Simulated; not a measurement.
**LuX (zincblende): trends with X**

Method: PBE, scalar-relativistic; spin polarisation where moments were expected; PAW, 420 eV, Gaussian smearing of 0.05 eV.

Each member was relaxed to zero pressure in space group F-43m; constants are those of the conventional cell. Not every member need form in this structure.

```csv
X,a (Å),V (Å³/atom),shortest unlike bond (Å),gap (eV),B0 (GPa),E_f (eV/atom)
P,6.161,29.23,2.67,1.69,59,-1.05
Te,6.727,38.05,2.91,metal,41,-0.68
```

Q: The members X = N, Sb are left out of the table. Match them to these rows.
(1) a (Å) 5.134, V (Å³/atom) 16.91, shortest unlike bond (Å) 2.22, gap (eV) 2.12, B0 (GPa) 123, E_f (eV/atom) -1.50
(2) a (Å) 6.843, V (Å³/atom) 40.06, shortest unlike bond (Å) 2.96, gap (eV) 1.57, B0 (GPa) 39, E_f (eV/atom) -0.51

A: row 1 is N; row 2 is Sb.

The volume runs from 16.91 Å³/atom (N) to 40.06 Å³/atom (Sb). A gap of 0.1 eV or more opens for X = N, P, Sb; Te is a metal.

Down the group N–P–Sb the volume grows by 137 % as the atoms gain shells; the longer bonds are softer (B0 from 123 GPa for N to 39 GPa for Sb); the gap shrinks from 2.12 eV to 1.57 eV as the anion's p level rises; E_f weakens from -1.50 (N) to -0.51 eV/atom (Sb) along with the longer bonds and the falling electronegativity of the changed element (N 3.04, P 2.19, Sb 2.05 on Pauling's scale).

For N, P, Sb the 3 valence electrons of Lu just fill the anion's shell; these members are gapped, while Te leaves the count unbalanced, with a metal as the result.

The heavy elements are treated without spin–orbit coupling. The gaps are differences of one-electron levels. E_f is the formation energy from the elements run alike, at 0 K, without zero-point energy or any correction for the binding of gas molecules or dispersion between the molecules, chains or layers of the solid elements; it is good to about 0.01 eV/atom as a calculation.

All runs used the PAW datasets of the set soft_2.

Timing: 32 of the runs behind this (PBE single point; inputs of 2 atoms) needed 2.6 to 34 s of wall time each (median 4.5 s), on 2 threads of Arm Neoverse V1 or Arm Neoverse V2. Launch command: `dft run input.yaml --threads 2 --pin off --max-ram 2662MiB --backend cpu --events-out ev --progress --plain --runs-dir out`. The hosts were shared with other jobs. The program was a development build.
